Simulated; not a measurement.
The calculation used DFT PBE, scalar-relativistic, plane waves, PAW. Settings: cutoff 420 eV, Γ-centred meshes spaced at most about 0.3 Å⁻¹, and about 0.25 Å⁻¹ or finer for metals (2π included), Gaussian smearing. No spin polarisation.

All energies are static (0 K, no zero-point motion).

Two forms of Sn₂Te₃Pt were relaxed alike.

A.

Space group P4/mmm (No. 123). a = 5.836 Å, b = 5.836 Å, c = 5.667 Å, α = 90.00°, β = 90.00°, γ = 90.00°
```csv
atom,site,symmetry,x,y,z
Sn,2e,mmm.,0.0000,0.5000,0.5000
Te,1b,4/mmm,0.0000,0.0000,0.5000
Te,1c,4/mmm,0.5000,0.5000,0.0000
Te,1a,4/mmm,0.0000,0.0000,0.0000
Pt,1d,4/mmm,0.5000,0.5000,0.5000
```

B.

Space group P4/mmm (No. 123). a = 3.670 Å, b = 3.670 Å, c = 11.530 Å, α = 90.00°, β = 90.00°, γ = 90.00°
| atom | site | symmetry | x | y | z |
| --- | --- | --- | --- | --- | --- |
| Sn | 2h | 4mm | 0.5000 | 0.5000 | 0.3234 |
| Te | 2g | 4mm | 0.0000 | 0.0000 | 0.8680 |
| Te | 1b | 4/mmm | 0.0000 | 0.0000 | 0.5000 |
| Pt | 1c | 4/mmm | 0.5000 | 0.5000 | 0.0000 |

Question: Which is lower in energy, and by how much?

Answer: B is lower, by 90 meV/atom. A has space group P4/mmm (No. 123), 32.2 Å³/atom and no gap on its mesh; B has Sn and Pt ordered on caesium chloride sites, space group P4/mmm (No. 123), 25.9 Å³/atom and no gap. Counting Te atoms around Pt and Sn (those within 1.25 times the shortest such distance or 1.15 times the sum of covalent radii; the shortest distance is added where it is long for a bond), A has Sn 2, Pt 2 and B has Sn 8 from 3.3 Å, Pt 8. A holds Te–Te chains (shortest 2.83 Å); in B the shortest Te–Te distance is 3.04 Å, near bonding range too. The denser one is the lower, and pressure would at first widen the difference. Even the lower one lies +0.11 eV/atom against the reference forms of the elements (uncorrected), so neither is stable at this level. In A, Sn has 2 Pt at 2.92 Å and 2 Te at 2.92 Å; Te on its first site is surrounded by 2 Te at 2.83 Å and 4 Sn at 2.92 Å; Pt is surrounded by 2 Te at 2.83 Å and 4 Sn at 2.92 Å; 2 more sites not described. In B, Sn is surrounded by 8 Te at 3.30–3.41 Å, 4 Sn at 3.67 Å, 1 Pt at 3.73 Å and 1 Sn at 4.07 Å; around Te on a site of symmetry 4mm lie 4 Pt at 3.01 Å, 1 Te at 3.04 Å, 4 Sn at 3.41 Å, 4 Te at 3.67 Å and 1 Te at 4.24 Å; Pt has 8 Te at 3.01 Å, 4 Pt at 3.67 Å and 2 Sn at 3.73 Å; 1 more site not described. Both come from invented guesses. The lowest form computed isn't among them: it has space group R-3m (No. 166), 29.8 Å³/atom and lies 107 meV/atom below the best shown.

Spin–orbit coupling, which can matter for Pt and Te, is left out. Cells relaxed within their symmetry can be saddle points. Some types were kept out of the candidates beforehand, so the set may lack a known form.
